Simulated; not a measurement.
**C started on a Zn site in zincblende ZnS, 64 atoms, charge +2**

All numbers come from an electronic-structure code (PAW, plane waves, no spin–orbit coupling) at the single k point (¼, ¼, ¼) without its symmetry partners. The atoms were relaxed with PBEsol in a fixed cell; other functionals are single points on those atoms unless said otherwise. The valence top and gap of the host come from its small cell on a dense mesh, with the band extrema sought between the mesh points, lined up by the mean potential, PBEsol gap 2.09 eV, HSE06 gap 3.46 eV. The charge correction uses an assumed dielectric constant of 8.3.

Cell: a = 10.713 Å, b = 10.713 Å, c = 10.713 Å, α = 90.00°, β = 90.00°, γ = 90.00°.

Nearest atoms after relaxation, from the placed atom (for vacancies from the middle of the vacant sites): S at 1.90 Å, S at 1.90 Å, S at 1.90 Å, S at 1.90 Å.

Chemical potentials μ are those of reference phases of the elements at zero temperature by the same functional (the usual solids, diamond for C, grey Sn, and the molecules H2, N2, O2, F2, Cl2, Br2 and S8).

```csv
functional,E(defect) − E(host) − Σ nμ + q·E_VBM (eV),monopole (eV),alignment (eV),formation energy at E_F = VBM (eV),moment (μB),"wall time, shared host"
PBEsol,4.03,0.92,-0.21,4.74,0 (no spin),7.9 s on NVIDIA GB300 (relaxation)
HSE06,3.09,0.92,-0.19,3.82,0 (no spin),36 s on NVIDIA GB300
```

How does the monopole term follow by hand for this cubic cell?

q²·α·e²/(4πε₀)/(2εL) with the Madelung constant α = 2.837 and e²/4πε₀ = 14.40 eV·Å: 4 × 2.837 × 14.40 / (2 × 8.3 × 10.713) = 0.92 eV.

HSE06 one-electron levels near the gap (the ten most localised at most), from the host's valence top, not corrected for the charge's images:

| level (eV) | spin | filling | atoms sharing it | element of the atom with most weight |
| --- | --- | --- | --- | --- |
| -0.19 | both | 2.00 | 44.5 | spread |
| -0.19 | both | 2.00 | 44.5 | spread |
| 2.90 | both | 0.00 | 11.7 | C |

All elements are taken at their own reference at once; growth conditions shift these energies, within the limits that competing phases set.

One k point and a cell of this size can leave errors of several tenths of an eV in such numbers.
